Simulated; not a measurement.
# Calculated S-33 NMR of the central transition for MoS₂ at a changed volume

Cell: an entry of the Crystallography Open Database (COD), relaxed with PBE at fixed cell and then changed (volume scaled by 0.98, ions relaxed).

```xyz
3
Lattice="1.5709 0.9070 6.0822 -1.5709 0.9070 6.0822 0.0000 -1.8139 6.0822" Properties=species:S:1:pos:R:3 pbc="T T T"
Mo    0.0000    0.0000   -0.0002
S     0.0000    0.0000    4.5138
S     0.0000    0.0000    7.6515
```

Atoms are numbered from 1 in the order listed; like atoms form one site, named after its first atom.

Computed with an electronic-structure code: DFT, PBE, plane waves and PAW, scalar-relativistic, collinear spin, 420 eV cutoff, Γ-centred 16×16×16 k-points, Fermi–Dirac smearing 0.02 eV. Start moments as typed (μB): 2 on each Mo, none on the rest.

S-33 has I = 3/2 and Q = -69.40 mb (Pyykkö 2018); at 21.1 T its Larmor frequency is ν₀ = 69.0 MHz. Only the quadrupole interaction is simulated: positions count from each site's isotropic chemical shift, and shift anisotropy, dipolar and J coupling are left out.

(1) Give C_Q, η, the quadrupolar product P_Q = |C_Q|(1 + η²/3)^½, the second-order isotropic shift and the breadth of the pattern (static powder) for each S site.

Results:

(1) 

```json
{"site": "S2", "first shell": "3 Mo at 2.40 Å", "C_Q (MHz)": "8.69", "η": "0.00", "P_Q (MHz)": "8.69", "δ_QIS (ppm)": "-396", "breadth (kHz)": "142"}
{"site": "S3", "first shell": "3 Mo at 2.40 Å", "C_Q (MHz)": "8.33", "η": "0.00", "P_Q (MHz)": "8.33", "δ_QIS (ppm)": "-364", "breadth (kHz)": "131"}
```

δ_QIS = −(ν_Q²/30ν₀²)[I(I+1) − 3/4](1 + η²/3) × 10⁶ ppm with ν_Q = 3|C_Q|/[2I(2I−1)]; it falls as 1/B₀² in ppm, and the breadth as 1/B₀ in kHz.

An axis of threefold or higher order runs through S2 and S3, so V_zz lies along it and η is zero.

Without spin–orbit coupling (the program notes it for Mo) the gradients can shift by some per cent, and by up to a factor of two, as the program warns. The start moments die out, and the run ends without spin.

Run time: the run behind this (3 atoms in its input) needed 3.1 min of wall time on one thread of Intel Xeon Platinum 8488C (Sapphire Rapids), with a peak memory of 1.2 GiB. Launch command: `dft run input.yaml --threads 1 --pin off --max-ram 3072MiB --backend cpu --events-out ev --progress --plain --runs-dir out`. The host was shared, and the program was a development build.
